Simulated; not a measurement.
These are results of DFT PBE, scalar-relativistic, plane waves, PAW, and for the lanthanide a 4f-in-core norm-conserving potential, in the program, not measurements. Cutoff 690 eV, Γ-centred meshes of about 0.25 Å⁻¹ or finer for metals and 0.3 Å⁻¹ for insulators (2π included), Gaussian smearing. No spin polarisation.

These are static total energies at zero pressure.

Two forms of TbSi3W2 were relaxed alike.

A.

```
Tb Si W
1.0
     4.25258    0.00000    0.00000
    -2.12629    3.68285    0.00000
     0.00000    0.00000    6.73776
Tb Si W
1 3 2
Direct
  0.00000 0.00000 0.50000
  0.33333 0.66667 0.25394
  0.66667 0.33333 0.74606
  0.00000 0.00000 0.00000
  0.33333 0.66667 0.87826
  0.66667 0.33333 0.12174
```

B.

```
Tb Si W
1.0
     2.65053   -4.57937    0.00000
     2.65053    4.57937    0.00000
     0.00000    0.00000    4.21441
Tb Si W
1 3 2
Direct
  0.00000 0.00000 0.00000
  0.66980 0.33020 0.00000
  0.33020 0.66980 0.00000
  0.50000 0.50000 0.50000
  0.50000 0.00000 0.50000
  0.00000 0.50000 0.50000
```

Question: Which is lower in energy, and by how much?

Answer: A is lower, by 21 meV/atom. A has space group P-3m1 (No. 164), 17.6 Å³/atom and no gap on its mesh; B has space group Cmmm (No. 65), 17.1 Å³/atom and no gap. Counting Si atoms around Tb and W (those within 1.25 times the shortest such distance or 1.15 times the sum of covalent radii, 1.27 where that leaves under three; a plus sign parts nearer from farther groups), A has Tb 6+2, W 7 and B has Tb 6+4, W 6. The lower one is the more open, so pressure narrows the difference. Both come from trial cells of a structure search, whose lowest cell (P2_1/m, 17.6 Å³/atom) lies 14 meV/atom below the lower of the two.

For metals, differences of a few meV/atom aren't resolved. Spin–orbit coupling, which can matter for W, is left out. A has imaginary phonons (to 106i cm⁻¹), so it is a saddle point at this level. A kick in its own cell came back all the same. Other cells relaxed within their symmetry can be saddle points. Some structure types and database cells were kept out of the candidates from the start, so a known form may be missing.

The lanthanide is trivalent by construction, without f bands, f moments or other valences.

Wall-clock times, where recorded: PBE cell relaxation (3 runs, 6 to 12 atoms), 2.1 to 3.4 min each on 1 to 4 threads; PBE phonon run, 13 min on 3 threads. They ran on Arm Neoverse V2. Launch command of the longest: `dft run input.yaml --threads 3 --pin off --max-ram 8448MiB --backend cpu --events-out ev --progress --plain --runs-dir out`. This isn't a like-for-like benchmark. The hosts were shared with other jobs. The program was a development build.
